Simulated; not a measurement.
This Ta3TiSi8 structure is the end of a relaxation. The cell was found from a structure generator's guess, not taken from experiment.

These are results of DFT PBE, scalar-relativistic, plane waves, PAW, not measurements. Cutoff 420 eV, Γ-centred mesh, Gaussian smearing, no spin polarisation.

```
CELL_PARAMETERS angstrom
4.19381 -4.34069 0.00000
4.19381 4.34069 0.00000
0.00000 0.00000 4.79908
ATOMIC_POSITIONS crystal
Ti 0.00000 0.00000 0.50000
Ta 0.50000 0.50000 0.00000
Ta 0.00000 0.50000 0.75231
Ta 0.50000 0.00000 0.24769
Si 0.34508 0.34508 0.50000
Si 0.84958 0.84958 0.00000
Si 0.65492 0.65492 0.50000
Si 0.15042 0.15042 0.00000
Si 0.84605 0.34205 0.25420
Si 0.34205 0.84605 0.74580
Si 0.15395 0.65795 0.25420
Si 0.65795 0.15395 0.74580
```

Energies over the elements count from the elements' standard structures at the same level, with no fitted energy shifts.

Question: Find its symmetry and describe it.

Answer: C222 (No. 21). Conventional cell: a = 8.388 Å, b = 8.681 Å, c = 4.799 Å. Around Ti lie 8 Si at 2.58–2.71 Å, 2 Si at 2.89 Å and 4 Ta at 3.25 Å; Ta on a site of symmetry 222 is surrounded by 8 Si at 2.63–2.73 Å, 2 Si at 2.93 Å and 4 Ta at 3.24 Å; around Ta on a site of symmetry 2 lie 10 Si at 2.61–2.89 Å, 2 Ta at 3.24 Å and 2 Ti at 3.25 Å; Si on a site of symmetry 2 is surrounded by 3 Si at 2.54–2.60 Å, 4 Ta at 2.61–2.73 Å, 1 Ti at 2.89 Å, 2 Si at 2.90 Å and 4 Si at 3.23–3.25 Å; 2 more sites not described.

Question: How far does it lie from the elements in energy?

Answer: −0.48 eV/atom. Whether it is stable depends on the other phases of the system, which aren't compared here.

Question: Is it a metal?

Answer: Yes, bands cross the Fermi level on the 6×6×8 mesh.

The last run used a 6×6×8 mesh (in the run's order of axes) for its 12-atom cell and Gaussian smearing of 0.10 eV. These runs have no spin–orbit coupling, which can matter for Ta. Symmetry constrained the relaxation, so the result can be a saddle point.

Wall time of the runs with 12 atoms in the input, where recorded: PBE single point (2 runs), 6 to 27 s each; PBE cell relaxation (2 runs), 49 s to 1.8 min each. They ran on 4 threads of Intel Xeon Platinum 8259CL (Skylake/Cascade Lake). Launch command: `dft run input.yaml --threads 4 --pin off --max-ram 8192MiB --backend cpu --events-out ev --progress --plain --runs-dir out`. Each time covers all that its run computed. The hosts were shared, and the program was a development build.
